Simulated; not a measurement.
**A Ga vacancy and a N vacancy, 3.23 Å apart on the ideal sites in wurtzite GaN, 94 atoms, charge 0**

All numbers come from an electronic-structure code (PAW, plane waves, no spin–orbit coupling) at the single k point (¼, ¼, ¼) without its symmetry partners. The atoms were relaxed with PBEsol in a fixed cell; other functionals are single points on those atoms unless said otherwise. The valence top and gap of the host come from its small cell on a dense mesh, with the band extrema sought between the mesh points, lined up by the mean potential, PBEsol gap 1.87 eV, HSE06 gap 3.19 eV, r²SCAN gap 2.35 eV.

Relaxed structure:

```
CELL_PARAMETERS angstrom
9.54824 0.00000 0.00000
0.00000 11.02535 0.00000
0.00000 0.00000 10.37124
ATOMIC_POSITIONS crystal
Ga 0.16428 0.08048 0.25210
Ga 0.16588 0.08284 0.74967
Ga 0.00042 0.33433 0.25302
Ga 0.00043 0.33370 0.74951
Ga 0.50038 0.08226 0.25228
Ga 0.50040 0.08274 0.74964
Ga 0.30403 0.31733 0.26462
Ga 0.32920 0.33055 0.74233
Ga 0.16684 0.58402 0.25234
Ga 0.16719 0.58349 0.75001
Ga 0.00035 0.83169 0.25124
Ga 0.00039 0.83254 0.75036
Ga 0.83641 0.08062 0.25209
Ga 0.83491 0.08287 0.74967
Ga 0.69678 0.31737 0.26475
Ga 0.67165 0.33052 0.74233
Ga 0.50043 0.61542 0.26467
Ga 0.50040 0.58858 0.74228
Ga 0.33158 0.83664 0.25199
Ga 0.33312 0.83442 0.74992
Ga 0.83400 0.58400 0.25239
Ga 0.83366 0.58350 0.75003
Ga 0.66926 0.83672 0.25203
Ga 0.66769 0.83444 0.74992
Ga 0.00044 0.16884 0.49922
Ga 0.00046 0.16725 0.99951
Ga 0.33500 0.16653 0.49972
Ga 0.33328 0.16537 0.99874
Ga 0.17012 0.41767 0.50007
Ga 0.16686 0.41678 0.99854
Ga 0.00049 0.66611 0.50087
Ga 0.00047 0.66611 0.99992
Ga 0.66592 0.16654 0.49970
Ga 0.66764 0.16539 0.99877
Ga 0.50047 0.41675 0.93232
Ga 0.33363 0.66611 0.50001
Ga 0.33321 0.66774 0.99891
Ga 0.16554 0.91673 0.50100
Ga 0.16632 0.91657 0.99903
Ga 0.83088 0.41771 0.50013
Ga 0.83406 0.41675 0.99857
Ga 0.66737 0.66607 0.50007
Ga 0.66774 0.66775 0.99891
Ga 0.50046 0.91517 0.49994
Ga 0.50046 0.91649 0.99973
Ga 0.83539 0.91672 0.50100
Ga 0.83458 0.91660 0.99903
N 0.00041 0.16787 0.18846
N 0.00045 0.16735 0.68806
N 0.33413 0.16374 0.18663
N 0.33319 0.16388 0.68775
N 0.16696 0.41859 0.18642
N 0.16560 0.41771 0.68793
N 0.00044 0.66571 0.18815
N 0.00046 0.66632 0.68894
N 0.66660 0.16384 0.18662
N 0.66769 0.16387 0.68769
N 0.50046 0.41688 0.73557
N 0.33121 0.66779 0.18662
N 0.33158 0.66860 0.68788
N 0.16549 0.91608 0.18738
N 0.16601 0.91648 0.68905
N 0.83396 0.41854 0.18648
N 0.83540 0.41773 0.68797
N 0.66967 0.66785 0.18667
N 0.66932 0.66862 0.68794
N 0.50045 0.91610 0.18837
N 0.50045 0.91621 0.68842
N 0.83535 0.91622 0.18738
N 0.83488 0.91652 0.68905
N 0.16520 0.08160 0.43882
N 0.16597 0.08272 0.93824
N 0.00029 0.33596 0.43923
N 0.00036 0.33365 0.93815
N 0.50036 0.08139 0.43859
N 0.50038 0.08300 0.93820
N 0.32241 0.32650 0.43744
N 0.32711 0.32941 0.93928
N 0.16654 0.58412 0.43862
N 0.16723 0.58339 0.93840
N 0.00038 0.83197 0.43860
N 0.00035 0.83235 0.93857
N 0.83550 0.08160 0.43881
N 0.83477 0.08274 0.93824
N 0.67834 0.32656 0.43752
N 0.67370 0.32940 0.93924
N 0.50043 0.59713 0.43757
N 0.50040 0.59056 0.93926
N 0.33122 0.83541 0.43886
N 0.33315 0.83442 0.93837
N 0.83431 0.58418 0.43867
N 0.83352 0.58337 0.93845
N 0.66953 0.83538 0.43888
N 0.66759 0.83442 0.93836
```

Chemical potentials μ are those of reference phases of the elements at zero temperature by the same functional (the usual solids, diamond for C, grey Sn, and the molecules H2, N2, O2, F2, Cl2, Br2 and S8).

```tsv
functional	E(defect) − E(host) − Σ nμ + q·E_VBM (eV)	monopole (eV)	alignment (eV)	formation energy at E_F = VBM (eV)	moment (μB)	wall time, shared host
PBEsol	8.41	0.00	0.00	8.41	0 (no spin)	11 s on NVIDIA GB200 (relaxation)
```

(1) Estimate the formation energy and moment that HSE06 gives on these atoms.

HSE06 one-electron levels near the gap (the ten most localised at most), from the host's valence top:

```tsv
level (eV)	spin	filling	atoms sharing it	element of the atom with most weight
-0.22	both	2.00	51.1	spread
-0.05	both	2.00	12.5	N
0.17	both	2.00	7.0	N
0.40	both	2.00	6.5	N
2.66	both	0.00	12.0	Ga
```

r²SCAN one-electron levels near the gap (the ten most localised at most), from the host's valence top:

```csv
level (eV),spin,filling,atoms sharing it,element of the atom with most weight
-0.19,both,2.00,52.0,spread
-0.02,both,2.00,11.5,N
0.20,both,2.00,6.7,N
0.42,both,2.00,6.4,N
1.96,both,0.00,13.0,Ga
```

All elements are taken at their own reference at once; growth conditions shift these energies, within the limits that competing phases set.

One k point and a cell of this size can leave errors of several tenths of an eV in such numbers.

Results:

(1) 8.66 eV at E_F = VBM, moment 0 (no spin). r²SCAN gives 8.83 eV.
